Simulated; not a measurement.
Band table of W₂C (1T layer)

```yaml
crystal:
  lattice:
    - [3.04169, 0.00000, 0.00000]
    - [-1.52085, 2.63418, 0.00000]
    - [0.00000, 0.00000, 18.65920]
  atoms:
    - { symbol: C, position: [0.00000, 0.00000, 0.50000] }
    - { symbol: W, position: [0.33333, 0.66667, 0.57126] }
    - { symbol: W, position: [0.66667, 0.33333, 0.42874] }
```

The layer was relaxed from a prototype, whose stability wasn't tested.

Level of theory: DFT with PBE, scalar-relativistic, in the program; a Γ-centred 12×12×1 k mesh, Fermi–Dirac smearing of 0.02 eV, no spin polarisation. LAPW: all electrons, basis error target 1 meV/atom.

This run: both vectors of the relaxed plane scaled by 1.06.

Spin–orbit coupling is left out, which matters for the heavy atoms.

Path points, in fractions of the reciprocal vectors: Γ (0.000, 0.000, 0.000), M (0.500, 0.000, 0.000), K (0.333, 0.333, 0.000). Levels in eV from the Fermi level; bands 40 to 55, counted from the lowest band of the run. The gap is zero.

```
# k(1/Å) point b40 b41 b42 b43 b44 b45 b46 b47 b48 b49 b50 b51 b52 b53 b54 b55
0.000 Γ -13.37 -7.58 -3.83 -3.83 -3.02 -0.84 -0.83 -0.76 -0.76 0.78 0.78 1.34 1.34 2.21 4.61 4.98
0.298 - -13.14 -7.14 -4.55 -3.80 -2.77 -1.38 -1.20 -0.53 -0.36 0.53 0.56 1.49 1.66 3.28 4.95 5.23
0.596 - -12.57 -6.25 -5.63 -3.85 -2.92 -1.73 -1.53 -0.26 0.60 0.90 1.07 1.78 1.89 4.32 5.35 6.05
0.894 - -11.99 -6.86 -5.40 -4.05 -3.56 -1.07 -0.75 0.19 1.15 1.38 2.15 2.23 2.57 4.87 5.83 6.59
1.193 M -11.75 -7.24 -5.36 -4.15 -3.80 -0.40 -0.25 0.69 1.11 1.48 2.46 2.93 3.43 5.34 6.01 6.03
1.365 - -11.71 -7.14 -5.29 -4.52 -3.44 -0.42 -0.36 0.19 1.24 1.39 2.79 2.87 3.80 5.02 6.05 6.12
1.537 - -11.63 -6.87 -5.11 -5.09 -2.80 -0.67 -0.66 -0.35 1.27 1.46 2.75 2.87 4.57 4.82 6.11 6.19
1.709 - -11.54 -6.52 -5.69 -4.87 -2.01 -1.11 -1.04 -0.49 1.30 1.55 2.48 2.61 4.55 5.79 6.02 6.52
1.881 K -11.50 -6.15 -6.15 -4.78 -1.39 -1.33 -1.33 -0.54 1.45 1.45 2.34 2.34 4.69 6.16 6.16 6.47
2.225 - -11.73 -6.44 -5.39 -4.99 -2.03 -1.70 -1.26 -0.39 0.83 1.53 2.52 3.12 4.33 4.74 5.83 6.63
2.570 - -12.37 -5.87 -5.75 -4.51 -2.44 -2.18 -0.82 -0.77 0.10 1.13 1.65 1.75 3.26 4.49 4.99 6.14
2.914 - -13.07 -7.00 -4.70 -3.86 -2.69 -1.54 -1.22 -0.48 -0.26 0.32 0.70 1.48 1.88 3.48 5.03 5.28
3.258 Γ -13.37 -7.58 -3.83 -3.83 -3.02 -0.84 -0.83 -0.76 -0.76 0.78 0.78 1.34 1.34 2.21 4.61 4.98
```

Run time: the run behind this (3 atoms in its input) took 2.5 min of wall time on 2 threads of Arm Neoverse N1, with a peak memory of 0.64 GiB. The command was `dft run input.yaml --threads 2 --pin off --max-ram 4096MiB --backend cpu --events-out ev --progress --plain --runs-dir out`. The host was shared with other jobs. The program was a development build.
